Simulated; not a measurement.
input.yaml

```yaml
crystal:
  lattice:
    - [5.7525307921, 0.0, 0.0]
    - [-2.8762653961, 4.981837802, 0.0]
    - [0.0, 0.0, 3.4723256094]
  atoms:
    - { symbol: Pb, position: [0.0, 0.0, 0.0] }
    - { symbol: Pb, position: [0.3333333333, 0.6666666667, 0.5] }
    - { symbol: Pb, position: [0.6666666667, 0.3333333333, 0.5] }
hamiltonian:
  xc: revpbe
  pseudopotentials:
    kind: paw
    paw:
      Pb: "pseudopotentials/Pb.paw"
basis:
  ecutwfc: 420
  fft_grid_basis: typed
kpoints:
  mp_grid: { grid: [9, 9, 12], shift: [0, 0, 0] }
magnetization:
  spin_polarized: false
scf:
  occupations: { method: fermi_dirac, width: 0.1 }
```

Output

```
Engine: dft, x86_64-unknown-linux-gnu
Pseudopotentials: kind: paw
Pseudopotential: Pb, paw, valence charge 14, recommended cutoff 420 eV (normal) 
Functional definition: revPBE
  parameter kappa = 1.245
  parameter beta = 0.06672455060314922
  exchange = pbe_x(kappa = kappa, mu = beta*pi^2/3)
  correlation = pbe_c(beta = beta)
Crystal: 3 atoms, lattice volume = 99.511 Å³
Basis set: ecut = 420 eV, 1955 PW (Γ)
Bands: 25, of which v1, the nominal top of the filled ones, is band 21 counted from 1 (20 counted from 0)
Symmetry: 24 space group operations
Space group: P6/mmm (ITA 191), of the structure as read, at distance tolerance 4.6e-5 Å
k-points: 84 of 972
Non-local potential: Pb, projectors of the file, l = 0: 2, l = 1: 2, l = 2: 2, l = 3: 2
PAW form: soft (Blöchl's): semilocal exchange-correlation on the pseudo side does not see the compensation charge
PAW frozen core: Pb, regenerated for the run's functional, and the local potential with it (the file was generated under x = pbe(κ = 0.804, μ = 0.2195149727645171), c = pbe(β = 0.06672455060314922))
PAW one-centre angular grid: Pb, 590 points (default); XC on 64 Gauss nodes
Initial density: superposition of atomic densities (neutral atoms: chi_scale 0, normalization atom), corrected by the library's trained network
Initial wavefunctions: pseudopotential atomic-orbital guess
Functional: x = revpbe(κ = 1.245, μ = 0.2195149727645171), c = pbe(β = 0.06672455060314922)
SCF iter   1: F=—  HF=-35751.708608 eV  |F-HF|=—  |Δ(HF+E_count)|=         —  Δρ=1.87e-3  dr2=4.87e-3  ethr=1.77e-3  ⟨swp⟩=9.2  Hψ=22802  notcnv=0  defer=24
automatic band count: the SCF goes on with 29 bands, as 25 were too few: the levels above may hold too much charge
SCF iter   2: F=—  HF=-35751.705265 eV  |F-HF|=—  |Δ(HF+E_count)|=   3.34e-3  Δρ=7.71e-4  dr2=1.39e-3  ethr=1.16e-5  ⟨swp⟩=2.2  Hψ=4610  notcnv=0  defer=22
SCF iter   3: F=—  HF=-35751.705121 eV  |F-HF|=—  |Δ(HF+E_count)|=   1.44e-4  Δρ=2.82e-4  dr2=2.33e-4  ethr=3.31e-6  ⟨swp⟩=1.2  Hψ=2374  notcnv=0  defer=22
SCF iter   4: F=—  HF=-35751.705099 eV  |F-HF|=—  |Δ(HF+E_count)|=   2.14e-5  Δρ=7.79e-5  dr2=3.88e-6  ethr=5.55e-7  ⟨swp⟩=2.7  Hψ=3622  notcnv=0  defer=22
SCF iter   5: F=—  HF=-35751.705102 eV  |F-HF|=—  |Δ(HF+E_count)|=   2.59e-6  Δρ=1.02e-5  dr2=1.48e-7  ethr=9.25e-9  ⟨swp⟩=2.0  Hψ=4108  notcnv=0  defer=22
SCF iter   6: F=-35751.705102 eV  HF=-35751.705102 eV  |F-HF|=1.50e-9  |Δ(HF+E_count)|=   7.28e-8  Δρ=3.32e-6  dr2=1.32e-8  ethr=2.38e-10  ⟨swp⟩=2.8  Hψ=4713  notcnv=0
SCF 1 converged in 6 iterations: F = -35751.705102 eV  dr2 = 1.32e-8
SCF converged after 6 iterations
Free energy (F): -35751.705102 eV
Harris-Foulkes:  -35751.705102 eV  (|F-HF|=1.50e-9)
Internal energy: -35751.640547 eV  (E = F + TS)
E sigma→0 (E₀):  -35751.672825 eV
Entropy (-TS):   -0.064555 eV (-21.518 meV/atom)
Fermi energy:    9.760372 eV
--- Per-component energies (eV) ---
  E_band       = -159.306877
  E_kinetic    = 863.772060
  E_local      = -3234.418084  (includes V_loc(G=0)·N_el)
  E_nonlocal   = 1048.270399
  E_hartree    = 1281.043218
  E_xc         = -661.495087
  E_vxc        = -394.712785  (∫ρ·V_xc dr)
  E_paw        = -31249.363178  (= ΣΔE_a)
  E_vpaw       = -1004.303810  (= ΣTr[D̂ρ^β])
  E_aug_tail   = 0.000145  (compensation charges beyond the density's cutoff)
  E_ewald      = -3799.616035
  E_core_change = 0.166014  (= ΣΔE_core)
  E_smearing   = -0.064555  (= −TS)
  E_closure    = -0.000000  (closes the sum)
  Σ components = -35751.705102   (vs F -35751.705102, Δ=0.00e0)
```

The run behind this (3 atoms in its input) took 3.8 s of wall time on 2 threads (processor not recorded). The program was a development build.
